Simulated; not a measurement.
The calculation used an electronic-structure code, DFT PBE, scalar-relativistic, plane waves, PAW. Cutoff 420 eV, Γ-centred 6×6×6 mesh (7-atom cell), Gaussian smearing of 0.02 eV, no spin polarisation.

Energies over the elements count from the elements' standard structures at the same level (O₂ as a molecule), with no fitted energy shifts.

Q: Propose a candidate for a triclinic semiconductor made of Nb and O, with a gap near 2.4 eV, a formation energy near −2.63 eV/atom and a density near 3.58 g/cm³, in a cell of 7 atoms.

A: Nb2O5, space group P1 (No. 1). Around Nb on its first site lie 5 O at 1.84–2.08 Å; Nb on its second site is surrounded by 5 O at 1.83–2.05 Å; O on its first site has 1 Nb at 1.87 Å and 1 Nb at 2.00 Å; O on its second site is surrounded by 2 Nb at 1.88–1.98 Å; 3 more sites not described.

```cif
data_structure
_symmetry_space_group_name_H-M 'P 1'
_symmetry_Int_Tables_number 1
_cell_length_a 5.0955
_cell_length_b 5.1000
_cell_length_c 5.8435
_cell_angle_alpha 64.869
_cell_angle_beta 66.252
_cell_angle_gamma 89.910
_cell_volume 123.18
loop_
_atom_site_label
_atom_site_type_symbol
_atom_site_fract_x
_atom_site_fract_y
_atom_site_fract_z
_atom_site_occupancy
Nb1 Nb 0.79200 0.79116 0.40297 1
Nb2 Nb 0.20360 0.19718 0.59734 1
O1 O 0.48728 0.92544 0.60569 1
O2 O 0.51638 0.52493 0.39705 1
O3 O 0.08354 0.09213 0.38691 1
O4 O 0.92294 0.48514 0.61037 1
O5 O 0.99426 0.98403 0.99968 1
```

| Quantity | Value |
| --- | --- |
| Volume per atom | 17.60 Å³ |
| Density | 3.58 g/cm³ |
| Formation energy | −2.627 eV/atom |
| Gap on the 6×6×6 mesh of the 7-atom cell | 2.37 eV |

It was reached by relaxing an invented guess, and it needn't be the stable form of this composition. Other answers may fit too; this one was computed.

Kohn–Sham gaps at this level usually fall short of measured ones. This cell was reached by moving the atoms of another relaxed cell at random and relaxing again, last within the group found; it had no such test of its own.

Wall times with 7 atoms in the input, where recorded: PBE single point, 14 s; PBE cell relaxation, 2.4 min. They ran on one thread of Arm Neoverse V1. Launch command: `dft run input.yaml --threads 1 --pin off --max-ram 2560MiB --backend cpu --events-out ev --progress --plain --runs-dir out`. Each time covers all that its run computed. The hosts were shared with other jobs. The program was a development build.
